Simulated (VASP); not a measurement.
A run of VASP 6.6.1 is set up as follows.

Contents of INCAR:

```
SYSTEM = MoSe2
  PREC = Accurate
  ENCUT = 520
  EDIFF = 1E-6
  ISMEAR = 0
  SIGMA = 0.05
  LREAL = .False.
  LASPH = .True.
  NELM = 60
  ALGO = Fast
  ISIF = 2
  LWAVE = .False.
  LCHARG = .True.
  ISPIN = 2
  MAGMOM = 1 0 0
  LORBIT = 11
  NUPDOWN = 4
  LMAXMIX = 4
  LDAU = .True.
  LDAUTYPE = 2
  LDAUL = 2 -1
  LDAUU = 3 0
  LDAUJ = 0 0
  LDAUPRINT = 1
  GGA = PE
  LELF = .True.
  LVHAR = .True.
```

Contents of KPOINTS:

```
regular mesh
0
Gamma
  6 6 3
  0 0 0
```

Contents of POSCAR:

```
MoSe2
1.0
    3.7492719900      0.0000000000      0.0000000000
   -1.8746360000      3.2469647900      0.0000000000
    0.0000000000      0.0000000000      6.0483538800
Mo Se
1 2
Direct
    0.0000000000      0.0000000000      0.0000000000
    0.3333333333      0.6666666667      0.2520000000
    0.6666666667      0.3333333333      0.7480000000
```

Potentials or basis: VASP PAW PBE potentials, release 64 (Mo_sv, Se).

The run is started by

```console
$ cat potpaw_PBE.64/Mo_sv/POTCAR potpaw_PBE.64/Se/POTCAR > POTCAR
$ mpirun -np 1 vasp_std > vasp.out
```

(1) Estimate the pressure.

(2) Estimate the largest force.

Results:

(1) 2.9 GPa.

(2) 0.033 eV/Å.

Caveat: the moment is held away from its start; this functional lacks dispersion, which binds the layers, so the pressure and a relaxed spacing across them are unreliable; the total moment is fixed, so each spin has its own Fermi level.

Cost: the PBE+U single point behind this (3 atoms in its input) took 35 s (wall time) on one MPI rank of Intel Xeon 6975P-C (Granite Rapids). The host was shared with other jobs, which can slow a run.
